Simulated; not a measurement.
**Ta started on a Zn site in zincblende ZnS, 64 atoms, charge +1**

These are results of an electronic-structure code, DFT, PBEsol, PAW, plane waves, not measurements.

Command:

```sh
dft run in.yaml --threads 8 --pin off --max-ram 118750MiB --runs-dir r --events-out ev --progress --plain --backend cuda --devices 0,
```

The input less its lattice and atoms:

```yaml
crystal:
  symmetry: { detect: false }
kpoints:
  mp_grid: { grid: [1, 1, 1], shift: [0.25, 0.25, 0.25] }
hamiltonian:
  xc: pbesol
total_charge: 1
scf:
  occupations: { method: fermi_dirac, width: 0.01 }
relax:
  f_tol: 0.03
  max_steps: 80
  escape_saddle: false
  adjacent_minimum: "off"
output:
  forces: true
  eigenvalues: true
  populations: true
  charged_corrections: { epsilon: 8.3 }
```

Start:

```
Zn Ta S
1.0
    10.71254    0.00000    0.00000
     0.00000   10.71254    0.00000
     0.00000    0.00000   10.71254
Zn Ta S
31 1 32
Cartesian
  0.0272 0.0108 0.0113
  0.0156 10.7102 5.3495
  0.0174 5.3568 0.0266
  0.0086 5.3527 5.3623
  5.3588 10.6986 0.0144
  5.3325 0.0093 5.3766
  5.3367 5.3969 10.7042
  2.6948 2.6886 0.0013
  2.6611 2.6905 5.3755
  2.6820 8.0209 10.7089
  2.6833 8.0187 5.3460
  8.0267 2.6484 0.0169
  8.0082 2.6987 5.3826
  8.0158 8.0406 10.7089
  8.0406 8.0421 5.3901
  2.6547 10.6849 2.6759
  2.6811 10.7102 8.0247
  2.6789 5.3459 2.6817
  2.6480 5.3612 8.0105
  8.0372 10.6952 2.6569
  8.0608 0.0071 8.0009
  8.0231 5.3160 2.6448
  8.0379 5.3402 8.0372
  0.0085 2.6861 2.6927
  10.6953 2.6800 8.0338
  0.0080 8.0256 2.6744
  0.0406 8.0342 8.0294
  5.3297 2.6658 2.6662
  5.3700 2.6829 8.0313
  5.3550 8.0309 2.6952
  5.3579 7.9937 8.0296
  5.3437 5.3743 5.3557
  1.3333 1.3548 1.3420
  1.3159 1.3253 6.7160
  1.3704 6.7011 1.3774
  1.3411 6.7099 6.7120
  6.6910 1.3883 1.3851
  6.6901 1.3304 6.7085
  6.6881 6.6957 1.3315
  6.7104 6.6942 6.7126
  4.0075 4.0239 1.3288
  4.0417 3.9979 6.6876
  4.0304 9.3980 1.3374
  4.0286 9.3845 6.6736
  9.3407 4.0285 1.3530
  9.3664 4.0023 6.6767
  9.4116 9.3850 1.3288
  9.3599 9.3895 6.6926
  4.0418 1.3524 4.0590
  4.0288 1.3281 9.3958
  4.0261 6.6952 3.9842
  4.0211 6.7157 9.3643
  9.3729 1.3708 4.0177
  9.3727 1.3345 9.3678
  9.3783 6.6992 4.0269
  9.4018 6.6500 9.3898
  1.3620 4.0201 4.0213
  1.3801 3.9962 9.3572
  1.3257 9.3834 4.0456
  1.3628 9.4032 9.3479
  6.7161 4.0217 4.0602
  6.6909 3.9848 9.3852
  6.7012 9.3272 4.0325
  6.6937 9.3844 9.3756
```

Steps:

```
 step  energy less the first (eV)  largest force component (eV/Å)
start                       0.000                           0.711
    1                      -0.353                           0.405
    2                      -0.477                           0.037
    3                      -0.478                           0.054
    4                      -0.478                           0.018
```

A structure on the way, about -0.35 eV from the start:

```
Zn Ta S
1.0
    10.71254    0.00000    0.00000
     0.00000   10.71254    0.00000
     0.00000    0.00000   10.71254
Zn Ta S
31 1 32
Direct
  0.00154 0.00074 0.00158
  0.00182 0.99975 0.49987
  0.00006 0.50143 0.00078
  0.99972 0.49993 0.49972
  0.49938 0.99848 0.00000
  0.49791 0.00112 0.50134
  0.49940 0.50260 0.00025
  0.25121 0.25042 0.00019
  0.24716 0.24848 0.50000
  0.25048 0.74933 0.99972
  0.24858 0.75164 0.50046
  0.74972 0.24822 0.00066
  0.75061 0.24970 0.50203
  0.74877 0.75091 0.00051
  0.75256 0.75326 0.50070
  0.24804 0.99838 0.24903
  0.24963 0.99899 0.75056
  0.24758 0.49851 0.24799
  0.24518 0.50096 0.75152
  0.75111 0.99856 0.24879
  0.75282 0.00130 0.74837
  0.75246 0.49768 0.24521
  0.75305 0.49857 0.75271
  0.00061 0.24898 0.25156
  0.99868 0.24958 0.75108
  0.99931 0.74960 0.24954
  0.00365 0.75044 0.75001
  0.49772 0.24552 0.24628
  0.50222 0.24883 0.75186
  0.50114 0.75197 0.25030
  0.49961 0.74990 0.75295
  0.50065 0.50055 0.50041
  0.12483 0.12617 0.12509
  0.12387 0.12401 0.62719
  0.12573 0.62637 0.12615
  0.12502 0.62530 0.62526
  0.62586 0.12554 0.12610
  0.62512 0.12440 0.62544
  0.62482 0.62502 0.12531
  0.62812 0.62748 0.62861
  0.37483 0.37521 0.12468
  0.37400 0.37249 0.62683
  0.37538 0.87637 0.12507
  0.37601 0.87554 0.62452
  0.87542 0.37438 0.12472
  0.87533 0.37421 0.62446
  0.87679 0.87548 0.12427
  0.87523 0.87606 0.62594
  0.37568 0.12503 0.37633
  0.37517 0.12412 0.87596
  0.37338 0.62655 0.37180
  0.37535 0.62544 0.87497
  0.87542 0.12526 0.37545
  0.87511 0.12482 0.87592
  0.87481 0.62509 0.37523
  0.87680 0.62516 0.87582
  0.12587 0.37507 0.37536
  0.12584 0.37345 0.87568
  0.12381 0.87579 0.37547
  0.12593 0.87618 0.87502
  0.62797 0.37343 0.37470
  0.62493 0.37416 0.87577
  0.62533 0.87388 0.37598
  0.62661 0.87649 0.87565
```

End:

```
Zn Ta S
1.0
    10.71254    0.00000    0.00000
     0.00000   10.71254    0.00000
     0.00000    0.00000   10.71254
Zn Ta S
31 1 32
Direct
  0.00037 0.00009 0.00045
  0.00031 0.00004 0.50032
  0.00031 0.49994 0.00038
  0.00045 0.50018 0.50054
  0.50019 0.00003 0.00038
  0.50047 0.00009 0.50054
  0.50047 0.50017 0.00041
  0.24990 0.24960 0.00076
  0.24631 0.24600 0.49807
  0.25006 0.75053 0.00004
  0.24671 0.75369 0.50260
  0.75078 0.24977 0.00003
  0.75400 0.24636 0.50274
  0.75080 0.75052 0.00093
  0.75434 0.75403 0.49785
  0.24990 0.00041 0.24998
  0.25005 0.99970 0.75087
  0.24629 0.49765 0.24635
  0.24674 0.50221 0.75399
  0.75078 0.99969 0.25013
  0.75080 0.00061 0.75086
  0.75402 0.50237 0.24668
  0.75433 0.49750 0.75436
  0.00070 0.24962 0.25001
  0.99999 0.24972 0.75088
  0.99999 0.75052 0.25008
  0.00091 0.75051 0.75085
  0.49781 0.24592 0.24630
  0.50253 0.24640 0.75404
  0.50255 0.75369 0.24673
  0.49781 0.75398 0.75431
  0.49988 0.49967 0.50004
  0.12511 0.12482 0.12517
  0.12455 0.12426 0.62616
  0.12457 0.62581 0.12461
  0.12496 0.62480 0.62516
  0.62611 0.12428 0.12463
  0.62505 0.12464 0.62517
  0.62506 0.62481 0.12498
  0.62681 0.62648 0.62683
  0.37525 0.37500 0.12480
  0.37333 0.37303 0.62692
  0.37464 0.87545 0.12472
  0.37528 0.87528 0.62516
  0.87574 0.37435 0.12472
  0.87560 0.37502 0.62516
  0.87530 0.87501 0.12524
  0.87568 0.87539 0.62619
  0.37523 0.12445 0.37536
  0.37465 0.12437 0.87580
  0.37331 0.62657 0.37338
  0.37529 0.62481 0.87562
  0.87570 0.12436 0.37472
  0.87530 0.12489 0.87536
  0.87560 0.62479 0.37537
  0.87570 0.62584 0.87575
  0.12477 0.37496 0.37533
  0.12466 0.37436 0.87578
  0.12463 0.87543 0.37471
  0.12519 0.87501 0.87535
  0.62684 0.37304 0.37338
  0.62510 0.37502 0.87563
  0.62507 0.87528 0.37537
  0.62610 0.87539 0.87574
```

The calculation finished and met its thresholds.

Time: 10 s of wall time on one NVIDIA GB300 with 8 processor threads, on a host shared with other runs; peak host memory 2.1 GiB.

**Question.** How much energy did the relaxation gain, and which atom moved most?

**Answer.** 0.48 eV in 4 steps, from a start with small random displacements; atom 31 (Zn) moved 0.10 Å, the median atom 0.03 Å (drift of the whole cell removed).

The run had no spin, and a state with a moment may lie lower. The one k point has no symmetry partners, which can distort the end along one axis.
